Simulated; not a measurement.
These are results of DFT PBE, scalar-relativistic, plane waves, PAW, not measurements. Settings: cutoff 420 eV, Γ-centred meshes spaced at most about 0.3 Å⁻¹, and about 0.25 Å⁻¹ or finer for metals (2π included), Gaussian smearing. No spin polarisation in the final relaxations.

All energies are static (0 K, no zero-point motion).

Compare these two cells of BaBr, each relaxed at this level.

A.

```
CELL_PARAMETERS angstrom
0.00000 3.76631 3.76631
3.76631 0.00000 3.76631
3.76631 3.76631 0.00000
ATOMIC_POSITIONS crystal
Ba 0.75000 0.75000 0.75000
Br 0.00000 0.00000 0.00000
```

B.

```
CELL_PARAMETERS angstrom
4.29559 0.00000 0.00000
-2.14780 3.72009 0.00000
0.00000 0.00000 4.78048
ATOMIC_POSITIONS crystal
Ba 0.66667 0.33333 0.50000
Br 0.00000 0.00000 0.00000
```

Problem. Which form is favoured at zero pressure, and by what margin per atom?

Solution. B is lower, by 109 meV/atom. A has the zinc blende type, space group F-43m (No. 216), 53.4 Å³/atom and no gap on its mesh; B has the tungsten carbide type, space group P-6m2 (No. 187), 38.2 Å³/atom and no gap. Counting Br atoms around Ba (those within 1.25 times the shortest such distance or 1.15 times the sum of covalent radii, 1.27 where that leaves under three), A has Ba 4 and B has Ba 6. The denser one is the lower, and pressure would at first widen the difference. In A, Ba is surrounded by 4 Br at 3.26 Å; Br has 4 Ba at 3.26 Å. In B, Ba has 6 Br at 3.44 Å; Br has 6 Ba at 3.44 Å. Both come from invented guesses. A third cell relaxed alike, in P6_3/mmc, lies 16 meV/atom below the lower of the two.

In F-43m, P-6m2 an odd number of electrons in the primitive cell allows no gap without spin; a larger cell or a magnetic state could open one. A magnetic state wasn't ruled out in cells without spin, among them F-43m, P-6m2. Cells relaxed within their symmetry can be saddle points.

Time and hardware: 3 of the runs behind this (PBE cell relaxation; inputs of 2 to 4 atoms) needed 46 s to 2.7 min of wall time each, on one thread of Intel Xeon Platinum 8259CL (Skylake/Cascade Lake). Launch command: `dft run input.yaml --threads 1 --pin off --max-ram 2560MiB --backend cpu --events-out ev --progress --plain --runs-dir out`. The hosts were shared with other jobs. The program was a development build.
